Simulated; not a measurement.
Method: DFT PBE, scalar-relativistic, plane waves, PAW. Cutoff 420 eV, Γ-centred meshes of about 0.25 Å⁻¹ or finer for metals and 0.3 Å⁻¹ for insulators (2π included), Gaussian smearing. No spin polarisation.

These are static total energies at zero pressure.

Two forms of SiSbS3 were relaxed alike.

A.

```
Si Sb S
1.0
     3.24095    1.87117    7.53440
    -3.24095    1.87117    7.53440
     0.00000   -3.74233    7.53440
Si Sb S
2 2 6
Direct
  0.94969 0.94969 0.94969
  0.05031 0.05031 0.05031
  0.33375 0.33375 0.33375
  0.66625 0.66625 0.66625
  0.92243 0.60319 0.24125
  0.60319 0.24125 0.92243
  0.24125 0.92243 0.60319
  0.39681 0.75875 0.07757
  0.75875 0.07757 0.39681
  0.07757 0.39681 0.75875
```

B.

```
Si Sb S
1.0
     6.49176    0.00000    0.00000
    -3.24588    5.62203    0.00000
     0.00000    0.00000    7.82442
Si Sb S
2 2 6
Direct
  0.00000 0.00000 0.85328
  0.00000 0.00000 0.14672
  0.66667 0.33333 0.95492
  0.33333 0.66667 0.04508
  0.69614 0.02089 0.76438
  0.32474 0.30386 0.76438
  0.97911 0.67526 0.76438
  0.30386 0.97911 0.23562
  0.02089 0.32474 0.23562
  0.67526 0.69614 0.23562
```

Problem. Which form is favoured at zero pressure, and by what margin per atom?

Solution. They are level within the accuracy (2 meV/atom apart, with B the lower in these runs). A has space group R-3 (No. 148), 27.4 Å³/atom and a gap of 1.28 eV on its mesh; B has space group P-3 (No. 147), 28.6 Å³/atom and a gap of 1.33 eV. Counting S atoms around Sb and Si (those within 1.25 times the shortest such distance or 1.15 times the sum of covalent radii, 1.27 where that leaves under three; a plus sign parts nearer from farther groups), A has Si 3, Sb 6 and B has Si 3, Sb 3+3. A and B both hold Si–Si pairs. In A, Si is surrounded by 3 S at 2.16 Å and 1 Si at 2.27 Å; Sb has 6 S at 2.82–2.83 Å; S is surrounded by 1 Si at 2.16 Å and 2 Sb at 2.82–2.83 Å. In B, Si is surrounded by 3 S at 2.16 Å and 1 Si at 2.30 Å; around Sb lie 3 S at 2.60 Å and 3 S at 3.20 Å; S has 1 Si at 2.16 Å and 1 Sb at 2.60 Å. Both come from trial cells of a structure search.

No dispersion correction is applied, so the spacing and binding between layers, chains or molecules are poorly described (R-3, P-3), and this can change margins and order among such cells. These runs have no spin–orbit coupling, which can matter for Sb. Kohn–Sham gaps at this level usually fall short of measured ones. The missing spin–orbit coupling can work the other way here. With atoms moved at random, A ended within 5 meV/atom of its own energy, in a cell of lower symmetry. With atoms moved at random, B came back.

Wall times, where recorded: PBE cell relaxation (2 runs, 10 atoms), 22 to 25 s each on one thread; PBE phonon run, 3.6 min on 3 threads. They ran on AMD EPYC 9R45 (Zen 5). Launch command of the longest: `dft run input.yaml --threads 3 --pin off --max-ram 7680MiB --backend cpu --events-out ev --progress --plain --runs-dir out`. The times give a sense of scale, and aren't a controlled comparison. The hosts were shared, and the program was a development build.
